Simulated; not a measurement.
**Zn started in the widest void in zincblende AlN, 65 atoms, charge 0**

Level of theory: DFT, PBEsol, PAW, plane waves.

Command:

```sh
dft run in.yaml --threads 7 --pin off --max-ram 13300MiB --runs-dir r --events-out ev --progress --plain
```

The input less its lattice and atoms (starting moments on atoms near the defect: 2 μB in all):

```yaml
crystal:
  symmetry: { detect: false }
kpoints:
  mp_grid: { grid: [1, 1, 1], shift: [0.25, 0.25, 0.25] }
hamiltonian:
  xc: pbesol
magnetization:
  spin_polarized: true
scf:
  occupations: { method: fermi_dirac, width: 0.01 }
relax:
  f_tol: 0.03
  max_steps: 80
  escape_saddle: false
  adjacent_minimum: "off"
output:
  forces: true
  eigenvalues: true
  populations: true
```

Start:

```
Al N Zn
1.0
     8.75544    0.00000    0.00000
     0.00000    8.75544    0.00000
     0.00000    0.00000    8.75544
Al N Zn
32 32 1
Cartesian
  8.7363 0.0149 8.7517
  0.0039 8.7548 4.3925
  8.7543 4.4034 8.7151
  0.0094 4.4128 4.3634
  4.3385 8.7221 0.0195
  4.3742 0.0050 4.3820
  4.3849 4.3683 0.0126
  4.3972 4.3932 4.4280
  2.1970 2.1686 0.0131
  2.1842 2.1919 4.3703
  2.2058 6.5735 8.7395
  2.1607 6.5525 4.4016
  6.5466 2.2027 8.7380
  6.5528 2.1818 4.3719
  6.5553 6.5555 0.0181
  6.5812 6.5827 4.3812
  2.1881 0.0285 2.1912
  2.2035 0.0004 6.5500
  2.1791 4.3672 2.1766
  2.2311 4.3748 6.5563
  6.5384 0.0082 2.1831
  6.5590 0.0308 6.5505
  6.5628 4.3795 2.2063
  6.5490 4.3886 6.5895
  8.7458 2.1644 2.1710
  8.7338 2.1555 6.5684
  0.0225 6.5653 2.1825
  8.7247 6.5536 6.5189
  4.4000 2.2189 2.2017
  4.3635 2.2176 6.6066
  4.3532 6.6016 2.1920
  4.3664 6.5937 6.5642
  1.1543 1.1186 1.0929
  1.1018 1.0752 5.4777
  1.1174 5.4449 1.0954
  1.0731 5.4685 5.4787
  5.4750 1.0964 1.1060
  5.4475 1.1005 5.4523
  5.4503 5.4848 1.0848
  5.4739 5.4375 5.4825
  3.2887 3.2882 1.0998
  3.2479 3.2650 5.4459
  3.2604 7.6461 1.0992
  3.2890 7.6807 5.4688
  7.6456 3.2669 1.1022
  7.6599 3.2730 5.4681
  7.6702 7.6564 1.0929
  7.6719 7.6733 5.4997
  3.2992 1.0933 3.2913
  3.2915 1.1039 7.6428
  3.3310 5.4560 3.2698
  3.2976 5.5035 7.6438
  7.6823 1.0934 3.2689
  7.6537 1.0682 7.6480
  7.6569 5.4640 3.2887
  7.6398 5.4691 7.6662
  1.0908 3.2856 3.3141
  1.0929 3.2735 7.6392
  1.1248 7.6722 3.2713
  1.0979 7.6729 7.6768
  5.4425 3.2810 3.2647
  5.4627 3.2636 7.6739
  5.4808 7.6850 3.2878
  5.4120 7.6368 7.6637
  3.2887 3.2464 3.3071
```

Steps:

```json
{"step": "start", "energy less the first (eV)": "0.000", "largest force component (eV/Å)": "6.250"}
{"step": "1", "energy less the first (eV)": "-3.864", "largest force component (eV/Å)": "2.795"}
{"step": "2", "energy less the first (eV)": "-4.994", "largest force component (eV/Å)": "0.257"}
{"step": "3", "energy less the first (eV)": "-5.028", "largest force component (eV/Å)": "0.193"}
{"step": "4", "energy less the first (eV)": "-5.039", "largest force component (eV/Å)": "0.074"}
{"step": "5", "energy less the first (eV)": "-5.040", "largest force component (eV/Å)": "0.035"}
{"step": "6", "energy less the first (eV)": "-5.041", "largest force component (eV/Å)": "0.035"}
{"step": "7", "energy less the first (eV)": "-5.041", "largest force component (eV/Å)": "0.028"}
```

A structure on the way, about -4.99 eV from the start:

```xyz
65
Lattice="8.7554 0.0000 0.0000 0.0000 8.7554 0.0000 0.0000 0.0000 8.7554" Properties=species:S:1:pos:R:3 pbc="T T T"
Al    8.7440    8.7430    8.7443
Al    8.7104    8.7071    4.3677
Al    8.7098    4.3683    8.7157
Al    8.7256    4.3803    4.3808
Al    4.3682    8.7095    8.7078
Al    4.3790    8.7319    4.3836
Al    4.3731    4.3836    8.7277
Al    4.5324    4.5495    4.5181
Al    2.1848    2.1897    8.7243
Al    2.0222    2.0403    4.5253
Al    2.1896    6.6085    8.7101
Al    2.1876    6.5955    4.3742
Al    6.6097    2.1886    8.7104
Al    6.5920    2.1870    4.3749
Al    6.5758    6.5748    8.7406
Al    6.6113    6.6158    4.3661
Al    2.1853    8.7263    2.1833
Al    2.1905    8.7113    6.6125
Al    2.0479    4.5229    2.0456
Al    2.1762    4.3832    6.5914
Al    6.6143    8.7116    2.1935
Al    6.5741    8.7395    6.5791
Al    6.5882    4.3773    2.1863
Al    6.6089    4.3628    6.6142
Al    8.7256    2.1907    2.1875
Al    8.7063    2.1958    6.6120
Al    8.7094    6.6076    2.1903
Al    8.7408    6.5773    6.5831
Al    4.5062    2.0265    2.0297
Al    4.3734    2.1870    6.5907
Al    4.3794    6.5920    2.1856
Al    4.3658    6.6137    6.6114
N     1.0938    1.0992    1.0970
N     1.0071    1.0105    5.5548
N     1.0151    5.5472    1.0161
N     1.0886    5.4816    5.4683
N     5.5526    1.0139    1.0143
N     5.4750    1.0974    5.4754
N     5.4713    5.4733    1.0943
N     5.5600    5.5587    5.5610
N     3.2812    3.2855    1.0810
N     3.2825    3.2922    5.4844
N     3.2821    7.6602    1.0801
N     3.2812    7.6652    5.4878
N     7.6548    3.2820    1.0817
N     7.6595    3.2842    5.4860
N     7.6606    7.6603    1.0746
N     7.6615    7.6630    5.4912
N     3.2760    1.0826    3.2911
N     3.2813    1.0812    7.6619
N     3.2876    5.4893    3.2876
N     3.2810    5.4896    7.6581
N     7.6632    1.0798    3.2847
N     7.6600    1.0751    7.6599
N     7.6583    5.4885    3.2827
N     7.6611    5.4871    7.6631
N     1.0780    3.2893    3.2862
N     1.0772    3.2860    7.6600
N     1.0785    7.6608    3.2813
N     1.0755    7.6627    7.6641
N     5.4814    3.2793    3.2816
N     5.4821    3.2821    7.6663
N     5.4843    7.6678    3.2832
N     5.4878    7.6616    7.6632
Zn    3.2939    3.2729    3.3026
```

End:

```xyz
65
Lattice="8.7554 0.0000 0.0000 0.0000 8.7554 0.0000 0.0000 0.0000 8.7554" Properties=species:S:1:pos:R:3 pbc="T T T"
Al    8.7437    8.7460    8.7461
Al    8.7063    8.7090    4.3672
Al    8.7085    4.3678    8.7109
Al    8.7365    4.3786    4.3777
Al    4.3649    8.7095    8.7089
Al    4.3751    8.7405    4.3774
Al    4.3754    4.3788    8.7385
Al    4.5389    4.5480    4.5400
Al    2.1855    2.1885    8.7345
Al    2.0195    2.0284    4.5257
Al    2.1965    6.6105    8.7085
Al    2.1868    6.5833    4.3749
Al    6.6096    2.1992    8.7065
Al    6.5793    2.1900    4.3746
Al    6.5737    6.5759    8.7441
Al    6.6120    6.6150    4.3647
Al    2.1852    8.7361    2.1873
Al    2.1964    8.7069    6.6122
Al    2.0314    4.5224    2.0326
Al    2.1862    4.3763    6.5817
Al    6.6096    8.7073    2.1987
Al    6.5729    8.7447    6.5753
Al    6.5796    4.3763    2.1885
Al    6.6120    4.3652    6.6144
Al    8.7324    2.1884    2.1876
Al    8.7039    2.1993    6.6122
Al    8.7063    6.6105    2.1987
Al    8.7418    6.5758    6.5760
Al    4.5228    2.0304    2.0227
Al    4.3725    2.1899    6.5815
Al    4.3729    6.5833    2.1889
Al    4.3624    6.6150    6.6142
N     1.0924    1.0959    1.0945
N     1.0018    1.0045    5.5631
N     1.0068    5.5585    1.0091
N     1.0925    5.4742    5.4726
N     5.5600    1.0054    1.0050
N     5.4706    1.0961    5.4727
N     5.4705    5.4740    1.0948
N     5.5666    5.5692    5.5689
N     3.2820    3.2834    1.1098
N     3.2830    3.2871    5.4541
N     3.2823    7.6622    1.0908
N     3.2825    7.6631    5.4754
N     7.6587    3.2851    1.0909
N     7.6597    3.2851    5.4753
N     7.6605    7.6615    1.0785
N     7.6600    7.6627    5.4901
N     3.2801    1.1121    3.2830
N     3.2824    1.0914    7.6612
N     3.2847    5.4560    3.2866
N     3.2824    5.4761    7.6616
N     7.6591    1.0914    3.2847
N     7.6594    1.0780    7.6620
N     7.6595    5.4760    3.2846
N     7.6610    5.4895    7.6634
N     1.1077    3.2831    3.2843
N     1.0886    3.2852    7.6610
N     1.0885    7.6623    3.2845
N     1.0761    7.6614    7.6630
N     5.4520    3.2871    3.2851
N     5.4730    3.2851    7.6620
N     5.4732    7.6631    3.2848
N     5.4876    7.6628    7.6625
Zn    3.2963    3.2843    3.3014
```

The calculation finished and met its thresholds.

Time: 55 s of wall time on 7 threads of a Neoverse-V2 processor, on a host shared with other runs; peak host memory 1.9 GiB.

Q: How much energy did the relaxation gain, and which atom moved most?

A: 5.04 eV in 7 steps, from a start with small random displacements (neighbours that lie too close to an added atom are first pushed off); atom 29 (Al) moved 0.29 Å, the median atom 0.04 Å (drift of the whole cell removed).

The moment started at 2 μB and ended at 0.0 μB; no other spin state is shown. The program warned that the state may not be the lowest. The one k point has no symmetry partners, which can distort the end along one axis.
